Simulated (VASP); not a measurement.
Set up this calculation in VASP 6.6.1, as the native input.

| Quantity | Value |
| --- | --- |
| Task | single point |
| Functional | PBEsol |
| Potentials or basis | VASP PAW PBE potentials, release 64 (Ti_sv, O) |
| Cutoff | 520 eV |
| k mesh | 7 × 7 × 6 |
| Occupations | gaussian, width 0.05 eV |
| Spin | collinear spin, random start |
| Starting moments | [-1.04, 0.0] μB |
| Further INCAR settings | ALGO = Normal; EDIFF = 1e-06; NBANDS = 20 |

The structure of TiO lies in POSCAR:

```
TiO
1.0
    3.0094341500      0.0000000000      0.0000000000
   -1.5047170800      2.6062464300      0.0000000000
    0.0000000000      0.0000000000      2.9370586300
Ti O
1 1
Direct
    0.0000000000      0.0000000000      0.0000000000
    0.6666666667      0.3333333333      0.5000000000
```

The cell comes from a database or a generator and needn't be the stable form of this composition.

The input as run:

INCAR

```
SYSTEM = TiO
  PREC = Accurate
  ENCUT = 520
  EDIFF = 1E-6
  ISMEAR = 0
  SIGMA = 0.05
  LREAL = .False.
  LASPH = .True.
  NELM = 100
  ALGO = Normal
  ISIF = 2
  LWAVE = .False.
  LCHARG = .False.
  ISPIN = 2
  MAGMOM = -1.04 0
  LORBIT = 11
  LMAXMIX = 4
  GGA = PS
  NBANDS = 20
```

KPOINTS

```
regular mesh
0
Gamma
  7 7 6
  0 0 0
```

Potentials or basis: VASP PAW PBE potentials, release 64 (Ti_sv, O).

Command:

```bash
$ cat potpaw_PBE.64/Ti_sv/POTCAR potpaw_PBE.64/O/POTCAR > POTCAR
$ mpirun -np 1 vasp_std > vasp.out
```

Results of the run:

```yaml
Pressure: -32.8 GPa
Band_gap_on_the_k_mesh: none (metal or under the smearing width)
Net_moment: 0.00 μB per cell
Valence_electrons_inside_the_program's_atomic_spheres: Ti 10.15; O 4.93
```

Caveat: the pressure on the cell as given is tens of GPa; the PAW data sets were made with another functional, which shifts forces and pressure a little; semilocal functionals often make such compounds metallic where correlation or magnetic order opens a gap, which also shifts bond lengths.

It took 13 s on 1 thread of Intel(R) Xeon(R) 6975P-C (Granite Rapids), with other jobs on the host, peak memory 0.16 GiB.
